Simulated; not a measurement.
**H started in the widest void in wurtzite GaN, 97 atoms, charge +1**

All numbers come from an electronic-structure code (PAW, plane waves, no spin–orbit coupling) at the single k point (¼, ¼, ¼) without its symmetry partners. The atoms were relaxed with PBEsol in a fixed cell; other functionals are single points on those atoms unless said otherwise. The valence top and gap of the host come from its small cell on a dense mesh, with the band extrema sought between the mesh points, lined up by the mean potential, PBEsol gap 1.87 eV, HSE06 (atoms relaxed with HSE06) gap 3.19 eV. The charge correction uses an assumed dielectric constant of 9.5.

Cell: a = 9.548 Å, b = 11.025 Å, c = 10.371 Å, α = 90.00°, β = 90.00°, γ = 90.00°.

Nearest atoms after relaxation, from the placed atom (for vacancies from the middle of the vacant sites): N at 1.05 Å, Ga at 2.04 Å, Ga at 2.06 Å, Ga at 2.12 Å, N at 2.26 Å, N at 2.29 Å, Ga at 2.71 Å, N at 2.77 Å.

Chemical potentials μ are those of reference phases of the elements at zero temperature by the same functional (the usual solids, diamond for C, grey Sn, and the molecules H2, N2, O2, F2, Cl2, Br2 and S8).

```tsv
functional	E(defect) − E(host) − Σ nμ + q·E_VBM (eV)	monopole (eV)	alignment (eV)	formation energy at E_F = VBM (eV)	moment (μB)	wall time, shared host
PBEsol	-0.13	0.21	-0.02	0.06	0 (no spin)	10 s on NVIDIA GB200 (relaxation)
```

(1) Estimate the formation energy and moment that HSE06 (atoms relaxed with HSE06) gives on these atoms.

HSE06 (atoms relaxed with HSE06) one-electron levels near the gap (the ten most localised at most), from the host's valence top, not corrected for the charge's images:

| level (eV) | spin | filling | atoms sharing it | element of the atom with most weight |
| --- | --- | --- | --- | --- |
| -0.22 | both | 2.00 | 59.8 | spread |
| -0.13 | both | 2.00 | 57.2 | spread |

All elements are taken at their own reference at once; growth conditions shift these energies, within the limits that competing phases set.

One k point and a cell of this size can leave errors of several tenths of an eV in such numbers.

Answers

(1) -0.50 eV at E_F = VBM (-0.69 eV before the monopole term 0.21 eV and the alignment -0.02 eV), moment 0 (no spin).
